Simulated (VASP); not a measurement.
# C (Fm-3m) in VASP: notebook

One crystal, C, is run at these levels: LDA, PBEsol; tasks: electric field gradients.

Program: VASP 6.6.1. These are calculated values, not measurements. Logs are shortened: lines on timing, memory, paths and dates and some standing lists are left out, and cuts for length are marked.

### Step 1. The structure

The structure is cubic, space group Fm-3m (No. 225). Conventional cell: a = 3.086 Å, b = 3.086 Å, c = 3.086 Å, α = 90.00°, β = 90.00°, γ = 90.00°. C (site symmetry m-3m) is surrounded by 12 C at 2.18 Å.

This isn't the form of C at room conditions, which is graphite.

### Step 2. Electric field gradients, LDA (functional lda, volume scaled by 1.04, PAW files)

Input file INCAR:

```
SYSTEM = C
PREC = Accurate ; ENCUT = 520
EDIFF = 1E-8 ; ISMEAR = -1
SIGMA = 0.03 ; LREAL = .False.
LASPH = .True. ; NELM = 100
ALGO = Normal ; ISIF = 2
LWAVE = .False. ; LCHARG = .False.
LEFG = .True. ; NBANDS = 8
```

Input file KPOINTS:

```
regular mesh
0
Gamma
  16 16 16
  0 0 0
```

Input file POSCAR:

```
C
1.0
    0.0000000000      1.5632670684      1.5632670684
    1.5632670684      0.0000000000      1.5632670684
    1.5632670684      1.5632670684      0.0000000000
C
1
Direct
    0.0000000000      0.0000000000      0.0000000000
```

Potentials or basis: VASP PAW LDA potentials, release 64 (C).

Launch:

```console
$ cat potpaw_LDA.64/C/POTCAR > POTCAR
$ mpirun -np 1 vasp_std > vasp.out
```

OUTCAR:

```text
SYSTEM = C
   PREC = Accurate
   ENCUT = 520
   EDIFF = 1E-8
   ISMEAR = -1
   LREAL = .False.
   LASPH = .True.
   NELM = 100
   ISIF = 2

 ion  position               nearest neighbor table
   1  0.000  0.000  0.000-

  LATTYP: Found a face centered cubic cell.
 ALAT       =     3.1265341368

  Lattice vectors:

 A1 = (   0.0000000000,   1.5632670684,   1.5632670684)
 A2 = (   1.5632670684,   0.0000000000,   1.5632670684)
 A3 = (   1.5632670684,   1.5632670684,   0.0000000000)

Analysis of symmetry for initial positions (statically):
=====================================================================
 Subroutine PRICEL returns:
 Original cell was already a primitive cell.

 Routine SETGRP: Setting up the symmetry group for a
 face centered cubic supercell.

 Subroutine GETGRP returns: Found 48 space group operations
 (whereof 48 operations were pure point group operations)
 out of a pool of 48 trial point group operations.

The static configuration has the point symmetry O_h .

Analysis of symmetry for dynamics (positions and initial velocities):
=====================================================================
 Subroutine PRICEL returns:
 Original cell was already a primitive cell.

 Routine SETGRP: Setting up the symmetry group for a
 face centered cubic supercell.

 Subroutine GETGRP returns: Found 48 space group operations
 (whereof 48 operations were pure point group operations)
 out of a pool of 48 trial point group operations.

The dynamic configuration has the point symmetry O_h .

 Subroutine INISYM returns: Found 48 space group operations
 (whereof 48 operations are pure point group operations),
 and found     1 'primitive' translations

----------------------------------------------------------------------------------------

                                     Primitive cell

  volume of cell :       7.6406

  direct lattice vectors                    reciprocal lattice vectors
     0.000000000  1.563267068  1.563267068    -0.319842981  0.319842981  0.319842981
     1.563267068  0.000000000  1.563267068     0.319842981 -0.319842981  0.319842981
     1.563267068  1.563267068  0.000000000     0.319842981  0.319842981 -0.319842981

  length of vectors
     2.210793490  2.210793490  2.210793490     0.553984294  0.553984294  0.553984294

  position of ions in fractional coordinates (direct lattice)
     0.000000000  0.000000000  0.000000000

  ion indices of the primitive-cell ions
   primitive index   ion index
                 1           1

----------------------------------------------------------------------------------------

 KPOINTS: regular mesh

Automatic generation of k-mesh.
 Grid dimensions read from file:
 generate k-points for:   16   16   16

 Generating k-lattice:

  Cartesian coordinates                     Fractional coordinates (reciprocal lattice)
    -0.019990186  0.019990186  0.019990186     0.062500000  0.000000000  0.000000000
     0.019990186 -0.019990186  0.019990186     0.000000000  0.062500000  0.000000000
     0.019990186  0.019990186 -0.019990186     0.000000000  0.000000000  0.062500000

  Length of vectors
     0.034624018  0.034624018  0.034624018

  Shift w.r.t. Gamma in fractional coordinates (k-lattice)
     0.000000000  0.000000000  0.000000000

 Subroutine IBZKPT returns following result:
 ===========================================

 Found    145 irreducible k-points:

 Following reciprocal coordinates:
            Coordinates               Weight
  0.000000  0.000000  0.000000      1.000000
  0.062500  0.000000  0.000000      8.000000
  0.125000  0.000000  0.000000      8.000000
  0.187500  0.000000  0.000000      8.000000
  0.250000  0.000000  0.000000      8.000000
  0.312500  0.000000  0.000000      8.000000
[... 16 lines left out ...]
 -0.125000  0.062500  0.000000     24.000000
 -0.062500  0.062500  0.000000     12.000000
 [... further k-points ...]
   k-points           NKPTS =    145   k-points in BZ     NKDIM =    145   number of bands    NBANDS=      8
   number of dos      NEDOS =    301   number of ions     NIONS =      1
   total plane-waves  NPLWV =   4096
   dimension x,y,z NGX =    16 NGY =   16 NGZ =   16
   dimension x,y,z NGXF=    32 NGYF=   32 NGZF=   32
   ions per type =               1
   NGX,Y,Z   is equivalent  to a cutoff of  12.03, 12.03, 12.03 a.u.
   NGXF,Y,Z  is equivalent  to a cutoff of  24.06, 24.06, 24.06 a.u.
 SYSTEM =  C
   PREC   = accura    normal or accurate (medium, high low for compatibility)
   ISTART =      0    job   : 0-new  1-cont  2-samecut
   ICHARG =      2    charge: 1-file 2-atom 10-const
   ISPIN  =      1    spin polarized calculation?
   LNONCOLLINEAR =      F non collinear calculations
   LSORBIT =      F    spin-orbit coupling
   LASPH  =      T    aspherical Exc in radial PAW
   ENCUT  =  520.0 eV  38.22 Ry    6.18 a.u.   4.11  4.11  4.11*2*pi/ulx,y,z
   NELM   =    100;   NELMIN=  2; NELMDL= -5     # of ELM steps
   EDIFF  = 0.1E-07   stopping-criterion for ELM
   LREAL  =      F    real-space projection
   EDIFFG = 0.1E-06   stopping-criterion for IOM
   NSW    =      0    number of steps for IOM
   IBRION =     -1    ionic relax: 0-MD 1-quasi-New 2-CG
   NFREE  =      0    steps in history (QN), initial steepest desc. (CG)
   ISIF   =      2    stress and relaxation
   ISYM   =      2    0-nonsym 1-usesym 2-fastsym
   POTIM  = 0.5000    time-step for ionic-motion
   TEBEG  =    0.0;   TEEND  =   0.0 temperature during run
   PSTRESS=    0.0 pullay stress
   NELECT =       4.0000    total number of electrons
   NUPDOWN=      -1.0000    fix difference up-down
   EMIN   =  10.00;   EMAX   =-10.00  energy-range for DOS
   EFERMI =   0.00;   METHOD = LEGACY
   ISMEAR =    -1;   SIGMA  =   0.03  broadening in eV -4-tet -1-fermi 0-gaus
   EFERMI_NEDOS =   21; number of points for ismear=-14 and -15
   IALGO  =     38    algorithm
   IMIX   =      4    mixing-type and parameters
     AMIX     =   0.40;   BMIX     =  1.00
     AMIX_MAG =   1.60;   BMIX_MAG =  1.00
  volume/ion in A,a.u.               =       7.64        51.56
  Fermi-wavevector in a.u.,A,eV,Ry     =   1.319426  2.493353 23.686172  1.740885
  Thomas-Fermi vector in A             =   2.449325
   LORBIT       =      0    0 simple, 1 ext, 2 COOP (PROOUT), +10 PAW based schemes
   GGA     = CA    functional components
   LHFCALC =     F    Hartree Fock is set to
   AEXX    =    0.0000 exact exchange contribution
   IVDW    =     0    specifies the selected vdW correction
   LEPSILON=     F    determine dielectric tensor
   LRPA    =     F    only Hartree local field effects (RPA)
 non-spin polarized calculation
  energy-cutoff  :      520.00
  volume of cell :        7.64
 maximum number of plane-waves:       214
   NGX =  9   NGY =  9   NGZ =  9

 number of electron       4.0000000 magnetization

 Free energy of the ion-electron system (eV)
  ---------------------------------------------------
  ext. energy  EPLUGINS =         0.00000000
  ---------------------------------------------------
  free energy    TOTEN  =        -5.47391471 eV

  energy without entropy =       -5.47223306  energy(sigma->0) =       -5.47307388

 E-fermi :   7.0437     XC(G=0): -12.6050

 val. band max:        7.0374693586   @ k =  -0.3750   0.2500   0.0000
 cond. band min:       7.0559887021   @ k =  -0.4375   0.3125   0.0625
 fundamental gap:      0.0185193435
 Fermi energy:         7.0437490176

 k-point     1 :       0.0000    0.0000    0.0000
  band No.  band energies     occupation
      1     -11.0448      2.00000
      2      14.5324      0.00000
      3      14.5324      0.00000
      4      14.5324      0.00000
      5      36.4503      0.00000
      6      36.4503      0.00000
      7      36.4503      0.00000
      8      36.7511      0.00000

 k-point     2 :       0.0625    0.0000    0.0000
  band No.  band energies     occupation
      1     -10.8942      2.00000
      2      14.0922      0.00000
      3      14.4570      0.00000
      4      14.4570      0.00000
      5      35.0298      0.00000
      6      36.6691      0.00000
      7      36.6691      0.00000
      8      36.7009      0.00000

 k-point     3 :       0.1250    0.0000    0.0000
  band No.  band energies     occupation
      1     -10.4433      2.00000
      2      12.8159      0.00000
      3      14.2493      0.00000
      4      14.2493      0.00000
      5      33.1832      0.00000
      6      36.5416      0.00000
      7      37.1574      0.00000
      8      37.1574      0.00000

 k-point     4 :       0.1875    0.0000    0.0000
  band No.  band energies     occupation
      1      -9.6937      2.00000
      2      10.8634      0.00000
      3      13.9590      0.00000
      4      13.9590      0.00000
      5      31.9310      0.00000
      6      36.2665      0.00000
      7      37.3202      0.00000
      8      37.3202      0.00000

 k-point     5 :       0.2500    0.0000    0.0000
  band No.  band energies     occupation
      1      -8.6491      2.00000
      2       8.4697      0.00000
      3      13.6416      0.00000
      4      13.6416      0.00000
      5      31.2495      0.00000
      6      35.8826      0.00000
      7      36.6567      0.00000
      8      36.6567      0.00000

 k-point     6 :       0.3125    0.0000    0.0000
  band No.  band energies     occupation
      1      -7.3154      2.00000
      2       5.8725      2.00000
      3      13.3501      0.00000
      4      13.3501      0.00000
      5      30.9646      0.00000
      6      35.4436      0.00000
      7      35.6322      0.00000
      8      35.6322      0.00000

 k-point     7 :       0.3750    0.0000    0.0000
  band No.  band energies     occupation
      1      -5.7031      2.00000
      2       3.2540      2.00000
      3      13.1199      0.00000
      4      13.1199      0.00000
      5      30.9023      0.00000
      6      34.7336      0.00000
      7      34.7336      0.00000
      8      35.0324      0.00000
[... 133 lines left out ...]
 k-point    20 :      -0.3125    0.0625    0.0000
  band No.  band energies     occupation
      1      -6.6782      2.00000
      2       5.0977      2.00000
      3      12.5015      0.00000
      4      13.4746      0.00000
      5      31.0623      0.00000
      6      33.0380      0.00000
      7      35.3445      0.00000
      8      37.3378      0.00000

 k-point    21 :      -0.2500    0.0625    0.0000
  band No.  band energies     occupation
      1      -8.1047      2.00000
      2       7.7007      0.00000
      3      12.7287      0.00000
      4      13.8215      0.00000
      5      31.1415      0.00000
      6      34.1114      0.00000
      7      36.3676      0.00000
      8      37.5115      0.00000

 k-point    22 :      -0.1875    0.0625    0.0000
  band No.  band energies     occupation
      1      -9.2455      2.00000
      2      10.1547      0.00000
      3      13.0578      0.00000
      4      14.1468      0.00000
      5      31.5160      0.00000
      6      35.2048      0.00000
      7      37.3768      0.00000
      8      37.5970      0.00000

 k-point    23 :      -0.1250    0.0625    0.0000
  band No.  band energies     occupation
      1     -10.0933      2.00000
      2      12.2271      0.00000
      3      13.4573      0.00000
      4      14.3932      0.00000
      5      32.3543      0.00000
      6      36.0642      0.00000
      7      37.4653      0.00000
      8      37.4944      0.00000

 k-point    24 :      -0.0625    0.0625    0.0000
  band No.  band energies     occupation
      1     -10.6436      2.00000
      2      13.6074      0.00000
      3      13.9374      0.00000
      4      14.5073      0.00000
      5      33.7092      0.00000
      6      36.5408      0.00000
      7      36.9231      0.00000
      8      37.1304      0.00000

 [... further k-points ...]
[... 5 lines left out ...]
  --------------------------------------------------------------------------------------
  -------------------------------------------------------------------------------------
  Total       -0.7285334     -0.7285334     -0.7285334      0.0000000      0.0000000     -0.0000000
  in kB     -152.7673361   -152.7673361   -152.7673361      0.0000000      0.0000000     -0.0000000
  external PRESSURE =    -152.7673361 kB  Pullay stress =       0.0000000 kB

 VOLUME and BASIS-vectors are now :
 -----------------------------------------------------------------------------
  energy-cutoff  :      520.00
  volume of cell :        7.64
      direct lattice vectors                 reciprocal lattice vectors
     0.000000000  1.563267068  1.563267068    -0.319842981  0.319842981  0.319842981
     1.563267068  0.000000000  1.563267068     0.319842981 -0.319842981  0.319842981
     1.563267068  1.563267068  0.000000000     0.319842981  0.319842981 -0.319842981

 POSITION                                       TOTAL-FORCE (eV/Angst)
 -----------------------------------------------------------------------------------
      0.00000      0.00000      0.00000         0.000000      0.000000      0.000000
 -----------------------------------------------------------------------------------
    total drift:                                0.000000     -0.000000     -0.000000

  FREE ENERGIE OF THE ION-ELECTRON SYSTEM (eV)
  ---------------------------------------------------
  free  energy   TOTEN  =        -5.4739147099 eV

  energy  without entropy=       -5.4722330553  energy(sigma->0) =       -5.47307388

 Electric field gradients (V/A^2)
---------------------------------------------------------------------
 ion       V_xx      V_yy      V_zz      V_xy      V_xz      V_yz
---------------------------------------------------------------------
   1      -0.000     0.000     0.000    -0.000    -0.000    -0.000
---------------------------------------------------------------------

 Electric field gradients after diagonalization (V/A^2)
 (convention: |V_zz| > |V_xx| > |V_yy|)
----------------------------------------------------------------------
 ion       V_xx      V_yy      V_zz     asymmetry (V_yy - V_xx)/ V_zz
----------------------------------------------------------------------
   1       0.000     0.000    -0.000       0.000
----------------------------------------------------------------------

           NMR quadrupolar parameters

 Cq : quadrupolar parameter    Cq=e*Q*V_zz/h
 eta: asymmetry parameters     (V_yy - V_xx)/ V_zz
 Q  : nuclear electric quadrupole moment in mb (millibarn)
----------------------------------------------------------------------
 ion       Cq(MHz)       eta       Q (mb)
----------------------------------------------------------------------
   1      -0.000       0.000       1.000
----------------------------------------------------------------------
```

It took 4.9 s on 1 thread of Intel Xeon Platinum 8488C (Sapphire Rapids), shared host; peak memory 0.1 GiB.

What came out:

```yaml
Free_energy: -5.4739 eV
Pressure: -15.3 GPa
Band_gap_on_the_k_mesh: none (metal or under the smearing width)
```

Levels at points of the mesh, in eV from the Fermi level:
```
           k point  band 1  band 2  band 3  band 4  band 5  band 6
(0.00, 0.00, 0.00)  -18.09    7.49    7.49    7.49   29.41   29.41
(0.50, 0.00, 0.00)   -9.14   -8.26    5.88    5.88   23.90   26.91
(0.50, 0.50, 0.00)   -6.46   -5.41    2.11    2.11   14.41   16.11
```

Electric field gradients, principal values (V/Å²):
| atom | Vxx | Vyy | Vzz |
| --- | --- | --- | --- |
| 1 C | 0.000 | 0.000 | 0.000 |

Caveat: so large a pressure means that the cell lies far from this level's equilibrium, or that cutoff or potentials fall short.

[end of part 1 of 2]
